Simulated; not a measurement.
## Rh2O3: ¹⁷O NMR of the central transition

Cell: a computed structure from the Materials Project (it need not be an observed phase) whose atoms were relaxed with PBE, the cell held.

Space group R-3c:H (No. 167); a = 5.1432, c = 13.8875 Å, γ = 120.00°.

| site | Wyckoff | site symmetry | x | y | z |
| --- | --- | --- | --- | --- | --- |
| Rh | 12c | 3. | 0.0000 | 0.0000 | 0.3495 |
| O | 18e | .2 | 0.6334 | 0.6667 | 0.9167 |

One atom of each set is listed; the run and its k-mesh use a cell of 10 atoms with edges of 5.50, 5.50, 5.50 Å.

The numbers come from a DFT calculation (r2SCAN, plane waves and PAW, scalar-relativistic, 500 eV cutoff, Γ-centred 6×6×6 k-points, Fermi–Dirac smearing 0.01 eV).

¹⁷O has I = 5/2 and Q = -25.58 mb (Pyykkö 2018); at 21.1 T its Larmor frequency is ν₀ = 121.8 MHz. Only the quadrupole interaction is simulated: positions count from each site's isotropic chemical shift, and J coupling is left out, as are shift anisotropy and dipolar coupling, which fast spinning averages.

Simulated pattern of one O site (fast magic-angle spinning, Gaussian broadening 0.05 kHz):

| offset (kHz) | height |
| --- | --- |
| -1.416 | 0 |
| -1.355 | 5 |
| -1.295 | 8 |
| -1.234 | 8 |
| -1.174 | 9 |
| -1.113 | 9 |
| -1.053 | 10 |
| -0.992 | 17 |
| -0.932 | 39 |
| -0.871 | 48 |
| -0.811 | 72 |
| -0.750 | 91 |
| -0.690 | 69 |
| -0.629 | 62 |
| -0.569 | 60 |
| -0.509 | 61 |
| -0.448 | 66 |
| -0.388 | 77 |
| -0.327 | 100 |
| -0.267 | 79 |
| -0.206 | 63 |
| -0.146 | 54 |
| -0.085 | 19 |
| -0.025 | 0 |

Problem. Which |C_Q| and η does the pattern imply?

Solution. The pattern spans 1.27 kHz before broadening and its centre of gravity is at -0.552 kHz, which fixes P_Q; the places of the horns and steps fix η. That gives P_Q = 3.35 MHz, |C_Q| = 3.30 MHz and η = 0.30. The sign of C_Q can't be read from the pattern.

Without spin–orbit coupling (the program notes it for Rh) the gradients can shift by some per cent, and by up to a factor of two, as the program warns.

Hardware: 1 thread of Arm Neoverse V2 (aarch64; 8 cores open to the job, memory cap 3.0 GiB, no GPU), a shared host with a load of 0.1 a core. Wall time 28 s, CPU time 28 s, peak memory 0.87 GiB.
